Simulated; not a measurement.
Charge transition levels of Sn started on a Ga site in zincblende GaP

Supercell of 64 atoms (a = 10.877 Å, b = 10.877 Å, c = 10.877 Å, α = 90.00°, β = 90.00°, γ = 90.00°), the single k point (¼, ¼, ¼) without its symmetry partners, the program with PAW and plane waves, without spin–orbit coupling. Each charge state was relaxed with PBEsol; other functionals are single points on PBEsol atoms; where several starts ran, each row takes the lowest. The valence top and gap of the host come from its small cell on a dense mesh, with the band extrema sought between the mesh points, lined up by the mean potential. Energies hold the monopole and alignment terms (assumed dielectric constant 11.1) and put the Fermi level at the host's valence top.

PBEsol (host gap 1.45 eV):

```
charge  energy less that of q = +1 (eV)  moment (μB)  nearest atoms to the placed atom or the middle of the vacant sites (Å)
    +1                            0.000  0 (no spin)                                          P 2.49, P 2.49, P 2.49, P 2.49
    0*                            1.423          1.0                                          P 2.52, P 2.52, P 2.52, P 2.54
    −1                            2.988  0 (no spin)                                          P 2.56, P 2.56, P 2.56, P 2.71
```

Where do the PBEsol transition levels lie? A level (q/q′) is [E(q′) − E(q)]/(q − q′).

Among the charges computed, from the valence top: (+1/0) at 1.42 eV (with a starred state); (0/−1) at 1.57 eV (with a starred state), above the gap.

With a host gap of 2.24 eV, estimate where HSE06 puts the levels of the charges +1, −1.

Among the charges computed, from the valence top: (+1/−1) at 2.17 eV, across charges that are missing here (it is a level only if those are never the lowest).

HSE06 (host gap 2.24 eV):

```
charge  energy less that of q = +1 (eV)  moment (μB)  nearest atoms to the placed atom or the middle of the vacant sites (Å)
    +1                            0.000  0 (no spin)                                          P 2.49, P 2.49, P 2.49, P 2.49
    −1                            4.341  0 (no spin)                                          P 2.56, P 2.56, P 2.56, P 2.71
```

* the charge sits partly or wholly in a band of the host, so this cell can't place a level with this state, and a match or miss with it says little.

A level within a few tenths of an eV of an edge may be shallow, or near the edge only because that functional's gap is too small. A cell of this size at one k point can't place a shallow carrier.

By PBEsol the host's top filled band at this k point lies 0.23 eV below the valence top and its lowest empty band 0.27 eV above the conduction edge. A charge in those bands shifts the levels by as much, and the point-charge term doesn't apply to it.

A level outside the gap means that one of its two charge states isn't stable for a Fermi level in the gap, in this cell.

Tin brings one more valence electron than the gallium it replaces, so the positive charge state is the ionised donor, with the four Sn–P bonds complete and the surplus electron gone. This fits tin's known role as a shallow donor on the Ga site, but the calculation does not establish the donor's depth.

The clearest result is structural. From +1 to −1, three of the listed Sn–P distances grow from 2.49 to 2.56 Å, while the fourth reaches 2.71 Å and is better read as a weakened bond. This suggests that the two added electrons occupy a state with Sn 5s–P 3p antibonding character, localised partly along that bond, much as in a DX-type centre. Whether such a centre would trap electrons remains open: the HSE06 (+1/−1) level at 2.17 eV lies too close to the conduction edge to separate a weakly bound pair from electrons left in the band. Nor do these energies show whether tin prefers the Ga site to the P site, where it would act as an acceptor.

Time and hardware: 15 of the runs behind this (inputs of 2 to 64 atoms) needed 1 s to 16 min of wall time each (median 10 s), on 2 to 8 threads of Arm Neoverse V2 (where recorded), plus one NVIDIA GB200 or GB300 GPU for 9 of the runs. Among them: PBEsol relaxation (64 atoms), 5.4 s on one NVIDIA GB200 GPU, with 8 threads; PBEsol single point (5 runs, 2 to 64 atoms), 1 to 8.4 s each on 2 to 8 threads, plus one NVIDIA GB300 GPU for 2 of the runs; HSE06 single point (7 runs, 2 to 64 atoms), 22 s to 16 min each on 2 to 8 threads, plus one NVIDIA GB200 or GB300 GPU for 4 of the runs. Launch command of the longest: `dft run in.yaml --threads 8 --pin off --max-ram 118750MiB --runs-dir r --events-out ev --progress --plain --backend cuda --devices 0,`. Each time covers all that its run computed. Some machines were shared, so the times are rough. The program was a development build.
